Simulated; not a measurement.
This log comes from an electronic-structure code, run on MgSe (zincblende). The geometry is the r2SCAN minimum.

The cell given to it:
```
CELL_PARAMETERS angstrom
0.00000 2.97354 2.97354
2.97354 0.00000 2.97354
2.97354 2.97354 0.00000
ATOMIC_POSITIONS crystal
Mg 0.00000 0.00000 0.00000
Se 0.25000 0.25000 0.25000
```

The log, with set-up remarks and timings taken out:
```
scf.n_extra_bands = 8 over 26 filled bands (N_el = 26.0): the run solves 34 bands
Functional definition: PBE
Crystal: 2 atoms, lattice volume = 52.584 Å³
Basis set: ecut = 420 eV, 965 PW (Γ)
Bands: 34, of which v1, the nominal top of the filled ones, is band 26 counted from 1 (25 counted from 0)
Symmetry: 24 space group operations + 24 with time reversal
Magnetic group: BNS 216.75 (UNI 1577)
k-points: 29 of 512 (time reversal used)
SCF 1 converged in 7 iterations: F = -7395.591563 eV  dr2 = 9.10e-9
SCF converged after 7 iterations
Free energy (F): -7395.591563 eV
Fermi energy:    4.288837 eV
--- Per-component energies (eV) ---
  E_band       = -772.905375
  E_kinetic    = 195.848741
  E_local      = -4409.170831
  E_nonlocal   = -501.034425
  E_hartree    = 1943.209907
  E_xc         = -134.111356
  E_vxc        = -136.769117
  E_paw        = -2203.624693
  E_vpaw       = 191.802517
  E_ewald      = -2286.708322
--- Forces (eV/Å), atoms counted from 1 ---
  atom   1  Mg      0.00000      0.00000      0.00000
  atom   2  Se      0.00000      0.00000      0.00000
--- Stress (GPa, compression-positive) ---
        1.147206       0.000000       0.000000
        0.000000       1.147206       0.000000
        0.000000       0.000000       1.147206
  P = ⅓ Tr σ = 1.1472 GPa (11.472 kbar)
--- Band table (eV; the first three rows and the last of 29) ---
  k-point 0: bands = […, -7.4381, -7.4381, 3.9028, 3.9028, 4.2888, 4.2888, 4.2888, 4.2888, 6.8100, 6.8100, 11.2865, 11.2865, 11.2990, 11.2990, …]
  k-point 1: bands = […, -7.3650, -7.3650, 3.3521, 3.3521, 4.0117, 4.0117, 4.2274, 4.2274, 7.5474, 7.5474, 11.1258, 11.1258, 11.4640, 11.4640, …]
  k-point 2: bands = […, -7.1774, -7.1774, 2.1859, 2.1859, 3.8512, 3.8512, 4.0901, 4.0901, 8.3474, 8.3474, 11.3325, 11.3325, 11.5498, 11.5498, …]
  k-point 28: bands = […, -6.6911, -6.6903, 1.6060, 1.7652, 2.1800, 2.3803, 2.7861, 2.7975, 9.3686, 9.3687, 11.2460, 11.3593, 11.7070, 11.7153, …]
```

Levels at the listed points, from bands.tsv (eV from the Fermi energy, bands near the gap, counted from 0):
```tsv
# k_distance	band_16	band_17	band_18	band_19	band_20	band_21	band_22	band_23	band_24	band_25	band_26	band_27	band_28	band_29	band_30	band_31	band_32	band_33
# fermi_ev = 4.288837
# [0, 0, 0] at k_distance = 0.000000
# [-0.5, -0.5, 0] at k_distance = 1.056515
# [-0.375, -0.375, 0.25] at k_distance = 1.430050
# [-0.375, 0, 0.375] at k_distance = 2.077031
# [0, 0, 0.5] at k_distance = 2.724012
# [-0.5, -0.25, 0.25] at k_distance = 3.471081
# levels_relative_to = fermi_ev
0.000	-41.153	-41.153	-11.727	-11.727	-0.386	-0.386	0.000	0.000	0.000	0.000	2.521	2.521	6.998	6.998	7.010	7.010	7.010	7.010
1.057	-41.154	-41.154	-10.985	-10.985	-3.063	-3.063	-1.323	-1.323	-1.129	-1.129	3.319	3.319	4.777	4.777	10.552	10.552	11.120	11.120
1.430	-41.154	-41.154	-10.998	-10.997	-2.815	-2.714	-2.114	-1.989	-0.995	-0.989	4.185	4.194	6.234	6.287	8.952	8.952	9.332	9.335
2.077	-41.154	-41.154	-10.998	-10.997	-2.815	-2.714	-2.114	-1.989	-0.995	-0.989	4.185	4.194	6.234	6.287	8.952	8.952	9.332	9.335
2.724	-41.154	-41.154	-11.168	-11.168	-3.327	-3.327	-0.609	-0.609	-0.371	-0.371	4.109	4.109	6.820	6.820	6.821	6.821	8.053	8.053
3.471	-41.154	-41.154	-10.980	-10.979	-2.683	-2.524	-2.109	-1.909	-1.503	-1.491	5.080	5.080	6.957	7.070	7.418	7.427	7.572	7.609
```
In order the rows are Γ, X, U, K, L, W.

Q: Which of these blocks stood in the input: relax, gw, phonons, dielectric, magnetization (spin_orbit)?

A: magnetization (spin_orbit). A single point prints forces and stress when the output block asks for them.

Q: Which k mesh was typed?

A: 8×8×8, Γ-centred.

Q: How were the bands filled?

A: Fixed occupations.

Command: `dft run input.yaml --threads 2 --pin off --max-ram 2211MiB --backend cpu --events-out ev --progress --plain --runs-dir out`. Wall time 7.6 s on 2 threads of Intel(R) Xeon(R) Platinum 8375C CPU @ 2.90GHz (Ice Lake) (shared host); peak host memory 0.49 GiB.

All values are calculated for a non-magnetic cell, which may be hypothetical.
